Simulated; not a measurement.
A crystal relaxed with r2SCAN has space group Cm (No. 8) and a = 12.380 Å, b = 4.062 Å, c = 7.072 Å, β = 124.7°.

```
atom  site       x       y       z
   Y    2a  0.0170  0.0000  0.3504
   Y    2a  0.2770  0.0000  0.9390
   N    2a  0.7873  0.0000  0.1099
   N    2a  0.0403  0.0000  0.7049
   Y    2a  0.0298  0.5000  0.8630
  Xx    2a  0.7750  0.0000  0.4466
   N    2a  0.2967  0.0000  0.6403
   N    2a  0.0270  0.5000  0.1959
```

With r2SCAN the valence top lies at Γ and the conduction bottom at C₂–Y₂ (0.21 of the way from C₂), 1.61 eV higher; the smallest vertical gap, at C₂–Y₂ (0.21 of the way from C₂), is 1.81 eV. The HSE06 gap is indirect, 2.16 eV (Γ to C₂–Y₂ (0.21 of the way from C₂)), below the direct gap of 2.38 eV at C₂–Y₂ (0.21 of the way from C₂). PBE gives an indirect gap of 1.30 eV, from Γ to C₂–Y₂ (0.20 of the way from C₂); the least direct gap is 1.55 eV at C₂–Y₂ (0.20 of the way from C₂). Meshes: r2SCAN 8×8×4, HSE06 4×4×4, PBE 8×8×4.

Question: Which element is Xx?
A. La
B. Sc
C. Lu

Answer: A. Xx is La: LaY3N4 as one 8-atom ordering (Cm) on the wurtzite lattice (no longer in that coordination). Y has 4 N at 2.34–2.36 Å; Y has 5 N at 2.26–2.55 Å; N has 4 Y at 2.33–2.62 Å and 1 La at 2.47 Å; N has 4 Y at 2.36–2.41 Å and 1 La at 2.70 Å; Y has 5 N at 2.36–2.62 Å; La has 5 N at 2.38–2.70 Å; N has 2 Y at 2.26–2.37 Å and 2 La at 2.38 Å; N has 4 Y at 2.34–2.55 Å and 1 La at 2.52 Å.

The calculation is spin-unpolarised, and the structure need not be a phase that has been made.

The runs are scalar-relativistic, without spin-orbit coupling.

Where an edge lies off the special points, it is a point of the mesh or the k point where a search put PBE's edge or least direct gap, reused for the other functionals, whose own edges may lie a little apart; PBE's own value is read along its path and can be a few hundredths of an eV high.

The meshes of the hybrids are coarse, so their gaps aren't converged to the digits shown.

Cost: 6 timed runs behind this (inputs of 8 atoms) needed 18 s to 4.1 min of wall time each (median 2.1 min), on 4 threads of Arm Neoverse V1. Among them: PBE band structure, 18 s; r2SCAN single point, 33 s; PBE relaxation, 2 min; r2SCAN relaxation, 2.2 min; HSE06 single point, 4.1 min. Launch command: `dft run input.yaml --threads 4 --pin off --max-ram 6451MiB --backend cpu --events-out ev --progress --plain --runs-dir out`. The times give a sense of scale, and aren't a controlled comparison. The hosts were shared, and the program was a development build.
